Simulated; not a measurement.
Is this structure of LaBi stable?

Atoms and cell were relaxed at zero pressure (4.0 % in volume from the start). The relaxed cell:

```
La Bi
1.0
     0.00000    3.33058    3.33058
     3.33058    0.00000    3.33058
     3.33058    3.33058    0.00000
La Bi
1 1
Direct
  0.00000 0.00000 0.00000
  0.50000 0.50000 0.50000
```

Space group Fm-3m (No. 225); conventional cell a = 6.661 Å, b = 6.661 Å, c = 6.661 Å, α = 90.00°, β = 90.00°, γ = 90.00°.

Computed with plane-wave PAW DFT: r2SCAN, 500 eV cutoff, 9×9×9 Γ-centred mesh, fermi-dirac occupations of width 0.100 eV. Spin: none; no U, no spin-orbit coupling.

Problem. Where does it lie against the elements?

Solution. -1.312 eV an atom at 0 K against the elements' lowest computed crystals and the free molecules of gases, with no empirical correction.

Problem. Does it lie on the convex hull?

Solution. Among the phases that we computed and relaxed alike, the lowest mixture with other formulas is 40 % LaBi$_{3}$ + 60 % La2Bi (shares of atoms). The cell lies 527 meV an atom below it, so this formula doesn't split. No lower structure of the same formula is in the table beyond the error of 20 meV, so it is stable at this level.

The start was: a known structure type with other elements put in, at an estimated volume. An invented cell need not be a known compound.

Caveats: differences under 20 meV an atom lie within the error of meshes and cutoff; the relaxation keeps the start's symmetry, so a distorted cell may lie lower; no spin-orbit coupling, which can move compounds of heavy elements by tens of meV.

The run behind this (2 atoms in its input) took 29 s of wall time on 2 threads of Arm Neoverse V1. The command was `dft run input.yaml --threads 2 --pin off --max-ram 3584MiB --backend cpu --events-out ev --progress --plain --runs-dir out`. The host was shared with other jobs. The program was a development build.
